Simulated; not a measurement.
The elements of this relaxed trial crystal are hidden behind letters.

```
lattice vectors (Å)
   3.5404    2.0441    4.5796
  -3.5404    2.0441    4.5796
   0.0000   -4.0881    4.5796
fractional positions
X 0.5000 0.5000 0.0000
X 0.0000 0.5000 0.5000
X 0.5000 0.0000 0.5000
X 0.0000 0.0000 0.0000
X 0.5000 0.5000 0.5000
Z 0.7986 0.7986 0.7986
Z 0.2014 0.2014 0.2014
```

Theory: DFT PBE, scalar-relativistic, plane waves, PAW. Plane waves to 420 eV, a 6×6×6 mesh through Γ for the 7-atom cell and 0.10 eV Gaussian smearing; no spin polarisation.

```
Space group                              : R-3m (No. 166)
Conventional cell                        : a = 7.081 Å, c = 13.739 Å
Volume per atom                          : 28.41 Å³
Density                                  : 5.62 g/cm³
Energy over the elements                 : +0.10 eV/atom
Gap on the 6×6×6 mesh of the 7-atom cell : 0 eV (a metal)
```

Energies are uncorrected and count from the elements' standard states at the same level.

Q: X is a p-block element of period 5 and Z is a p-block element of period 3. Which elements are they?

A: X = Sb, Z = S, so the formula is Sb5S2. Density times volume gives a mean mass of 5.62 × 28.41/1.6605 = 96.2 u per atom, and this set has 96.1 u. Among the elements that the hints allow, noble gases aside, only these give it. Around Sb on a site of symmetry 2/m lie 2 S at 2.73 Å, 2 Sb at 3.07 Å and 6 Sb at 3.54 Å; Sb on a site of symmetry -3m is surrounded by 2 S at 2.77 Å and 6 Sb at 3.54 Å; around S lie 4 Sb at 2.73–2.77 Å; 1 more site not described.

Spin–orbit coupling, which can matter for Sb, is left out. An odd number of electrons in the primitive cell allows no gap without spin; a larger cell or a magnetic state could open one. Symmetry constrained the relaxation, so the result can be a saddle point. Another cell of the same search, in R-3m, lies 149 meV/atom lower, so this cell isn't the stable form at this level.

Cost: 3 of the runs behind this (PBE cell relaxation; inputs of 7 atoms) needed 64 s to 10 min of wall time each, on one thread of Arm Neoverse V1. Launch command: `dft run input.yaml --threads 1 --pin off --max-ram 2560MiB --backend cpu --events-out ev --progress --plain --runs-dir out`. The hosts were shared, so the times are rough. The program was a development build.
